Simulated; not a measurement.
Al2GaN3 as one 6-atom ordering (P3m1) on the zincblende lattice at its r2SCAN geometry, run at 3 levels of theory. The cell comes from a prototype generator: it can be a known phase or a hypothetical one. No magnetic order is allowed.

The PBE+SOC input:
```yaml
crystal:
  lattice:
    - [3.1202754163, 0.0, 0.0]
    - [-1.5601377082, 2.7022377773, 0.0]
    - [0.0, 0.0, 7.6444075454]
  atoms:
    - { symbol: Al, position: [0.0, 0.0, -0.0026167185] }
    - { symbol: Al, position: [0.6666666667, 0.3333333333, 0.6688199758] }
    - { symbol: Ga, position: [0.3333333333, 0.6666666667, 0.3337842883] }
    - { symbol: "N", position: [0.6666666667, 0.3333333333, 0.9166639002] }
    - { symbol: "N", position: [0.3333333333, 0.6666666667, 0.58969062] }
    - { symbol: "N", position: [0.0, 0.0, 0.2436579342] }
kpoints:
  mp_grid: { grid: [12, 12, 4] }
  band_path:
    path:
      - [0.0, 0.0, 0.0]
      - [0.5, 0.0, 0.0]
      - [0.3333333333, 0.3333333333, 0.0]
      - [0.0, 0.0, 0.5]
      - [0.5, 0.0, 0.5]
      - [0.3333333333, 0.3333333333, 0.5]
    npoints: 1
hamiltonian:
  xc: pbe
scf:
  occupations: { method: fixed }
  n_extra_bands: 10
magnetization:
  noncollinear: true
  spin_orbit: true
output:
  forces: true
  stress: true
  eigenvalues: true
```

Main results, then, where recorded, the levels near the gap in eV from the Fermi energy (columns number the bands from 0), one row a point of the path (Γ, M, K, A, L, H):
```
Crystal: 6 atoms, lattice volume = 64.456 Å³
Symmetry: 6 space group operations + 6 with time reversal
Magnetic group: BNS 156.50 (UNI 1280)
```
```
Basis set: ecut = 420 eV, 1249 PW (Γ)
Bands: 44, of which v1, the nominal top of the filled ones, is band 34 counted from 1 (33 counted from 0)
k-points: 69 of 576 (time reversal used)
Free energy (F): -6016.352467 eV
Fermi energy:    8.199668 eV
--- Forces (eV/Å), atoms counted from 1 ---
  atom   1  Al      0.00000      0.00000    -0.03437
  atom   2  Al      0.00000      0.00000      0.01566
  atom   3  Ga      0.00000      0.00000      0.02021
  atom   4  N       0.00000      0.00000      0.01940
  atom   5  N       0.00000      0.00000      0.06518
  atom   6  N       0.00000      0.00000    -0.08608
--- Stress (GPa, compression-positive) ---
        5.179366       0.000000       0.000000
        0.000000       5.179366       0.000000
        0.000000       0.000000       5.136355
  P = ⅓ Tr σ = 5.1650 GPa (51.650 kbar)
```
```tsv
band_28	band_29	band_30	band_31	band_32	band_33	band_34	band_35	band_36	band_37	band_38	band_39
-0.259	-0.259	-0.012	-0.012	0.000	0.000	3.003	3.003	5.671	5.671	6.264	6.264
-1.956	-1.956	-1.400	-1.400	-1.214	-1.214	3.090	3.090	6.422	6.422	6.680	6.680
-1.688	-1.683	-1.607	-1.605	-1.513	-1.503	5.544	5.546	5.611	5.615	5.846	5.869
-0.701	-0.701	-0.044	-0.044	-0.031	-0.031	4.201	4.201	4.807	4.807	6.352	6.352
-1.973	-1.973	-0.923	-0.923	-0.874	-0.874	4.207	4.207	4.625	4.625	5.943	5.943
-2.228	-2.221	-2.180	-2.179	-2.099	-2.095	5.989	5.989	6.310	6.330	6.349	6.350
```

The PBE+SOC gap is direct at Γ: 3.00 eV.

r2SCAN. Against the first input these blocks differ (the band path and keys that only write files left aside):
```yaml
hamiltonian:
  xc: r2scan
scf:
  occupations: { method: fixed }
  n_extra_bands: 5
```
(magnetization left out)

```
Basis set: ecut = 500 eV, 1647 PW (Γ)
Bands: 22, of which v1, the nominal top of the filled ones, is band 17 counted from 1 (16 counted from 0)
k-points: 69 of 576 (time reversal used)
Free energy (F): -6033.220874 eV
Fermi energy:    7.947963 eV
--- Forces (eV/Å), atoms counted from 1 ---
  atom   1  Al      0.00000      0.00000    -0.00211
  atom   2  Al      0.00000      0.00000      0.00217
  atom   3  Ga      0.00000      0.00000      0.00008
  atom   4  N       0.00000      0.00000      0.00058
  atom   5  N       0.00000      0.00000    -0.00008
  atom   6  N       0.00000      0.00000    -0.00099
--- Stress (GPa, compression-positive) ---
        0.001930       0.000000       0.000000
        0.000000       0.001930       0.000000
        0.000000       0.000000      -0.004835
  P = ⅓ Tr σ = -0.0003 GPa (-0.003 kbar)
```
```tsv
band_14	band_15	band_16	band_17	band_18	band_19
-0.275	0.000	0.000	3.540	6.322	6.980
-1.988	-1.455	-1.250	3.625	7.056	7.366
-1.747	-1.648	-1.561	6.168	6.267	6.428
-0.750	-0.030	-0.030	4.723	5.435	7.073
-2.033	-0.955	-0.910	4.802	5.157	6.605
-2.248	-2.237	-2.151	6.655	6.888	6.997
```

r2SCAN gives a direct gap of 3.54 eV at Γ. The mean stress is close to zero (0.00 GPa).

Q: Another run on the same cell gave
```
Basis set: ecut = 420 eV, 1249 PW (Γ)
Bands: 22, of which v1, the nominal top of the filled ones, is band 17 counted from 1 (16 counted from 0)
k-points: 14 of 72 (time reversal used)
hybrid outer 1: dexx = +1.939e-2 eV, tail = 5.04e-5 eV
hybrid outer 2: dexx = +9.082e-7 eV, tail = 2.54e-8 eV, Δε = 3.57e-3 eV, ΔF = 2.04e-3 eV/Å
Free energy (F): -6018.253534 eV
Fermi energy:    6.946120 eV
--- Forces (eV/Å), atoms counted from 1 ---
  atom   1  Al      0.00000      0.00000      0.00173
  atom   2  Al      0.00000      0.00000      0.05471
  atom   3  Ga      0.00000      0.00000    -0.04928
  atom   4  N       0.00000      0.00000    -0.00796
  atom   5  N       0.00000      0.00000    -0.02736
  atom   6  N       0.00000      0.00000      0.02802
--- Stress (GPa, compression-positive) ---
       -0.497857       0.000000       0.000000
        0.000000      -0.497857       0.000000
        0.000000       0.000000      -0.583644
  P = ⅓ Tr σ = -0.5265 GPa (-5.265 kbar)
```
```tsv
band_14	band_15	band_16	band_17	band_18	band_19
-0.286	0.000	0.000	5.037	7.880	8.476
-2.116	-1.537	-1.331	4.979	8.659	8.854
-1.868	-1.714	-1.661	7.649	7.698	7.898
-0.783	-0.035	-0.035	6.329	6.899	8.554
-2.149	-1.005	-0.966	6.189	6.598	8.186
-2.397	-2.349	-2.285	8.111	8.400	8.499
```
Which level of theory gave it?

A: It is PBE0, judged by the exchange loop and the size of the gap (a near hybrid could fit too), on 6×6×2; the blocks that differ from the first input, but for the band path:
```yaml
kpoints:
  mp_grid: { grid: [6, 6, 2] }
hamiltonian:
  xc: pbe0
scf:
  occupations: { method: fixed }
  n_extra_bands: 5
```
(magnetization left out)
The PBE0 gap is indirect, 4.98 eV (Γ to M), below the direct gap of 5.04 eV at Γ. With the atoms held, the mean pressure is -0.5 GPa (compression positive). The stress of a hybrid is loosely converged here.

The hybrids run on coarser meshes, which limits their stresses and small splittings of levels.

Totals of different functionals, or with and without spin-orbit coupling, can't be compared.

Only the levels marked +SOC include spin-orbit coupling.

Timing: 6 timed runs behind this (inputs of 6 atoms) took 5.7 to 42 s of wall time each (median 28 s), on 4 threads of Arm Neoverse V1. Of these: PBE band structure, 5.7 s; r2SCAN single point, 7.8 s; r2SCAN relaxation, 31 s; PBE relaxation, 35 s; PBE0 single point, 42 s. Launch command: `dft run input.yaml --threads 4 --pin off --max-ram 6451MiB --backend cpu --events-out ev --progress --plain --runs-dir out`. Each time covers all that its run computed. The hosts were shared, and the program was a development build.
